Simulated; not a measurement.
GdTe:

```
Gd Te
1.0
     0.00000    3.12858    3.12858
     3.12858    0.00000    3.12858
     6.25717    6.25717    0.00000
Gd Te
2 2
Direct
  0.50000 0.50000 0.25000
  0.50000 0.50000 0.75000
  0.00000 0.00000 0.00000
  0.00000 0.00000 0.50000
```

The cell comes from a database or a generator and needn't be the stable form of this composition.

The cell isn't the ideal one: another cell of the same crystal, with 4 atoms.

Base run:

* Program: an electronic-structure code
* Functional: PBEsol
* Potentials or basis: built-in PAW
* Cutoff: 420 eV (not typed: the program's choice for these potentials)
* k mesh: 5 × 5 × 5
* Occupations: gaussian, width 0.05 eV
* Spin: collinear spin, antiferromagnetic start
* Starting moments: [7.0, -7.0, 0.0, 0.0] μB
* Hubbard terms: Gd f U = 4 eV

Its results: band gap on the k mesh none (metal or under the smearing width); pressure -3.6 GPa; net moment 0.00 μB per cell; site moments Gd +7.17, -7.17; Te +0.00, -0.00 μB.

The run is repeated on the same cell with these changes: functional from PBEsol to r2SCAN; cutoff from 420 eV (not typed: the program's choice for these potentials) to 500 eV (not typed: the program's choice for these potentials); hubbard terms from Gd f U = 4 eV to Gd f U = 7 eV. What comes out?

Band gap on the k mesh none (metal or under the smearing width); pressure -0.6 GPa; net moment 0.00 μB per cell; site moments Gd +7.30, -7.30; Te +0.00, -0.00 μB.

Several settings changed at once, so the effect can't be laid on one alone.

Caveats: the magnetic or orbital state may not be the lowest; spin-orbit coupling is left out, which moves the levels of the heavy elements; the PAW data sets come from PBE, with cores solved anew for the run's functional, which leaves a small shift of forces and pressure.

Wall time of the runs with 4 atoms in the input: PBEsol+U single point, 7.8 s; r2SCAN+U single point, 17 s. They ran on 2 threads of Arm Neoverse V2. Launch command: `dft run input.yaml --threads 2 --pin off --max-ram 5632MiB --backend cpu --events-out ev --progress --plain --runs-dir out`. The times give a sense of scale, and aren't a controlled comparison. The hosts were shared with other jobs. The program was a development build.
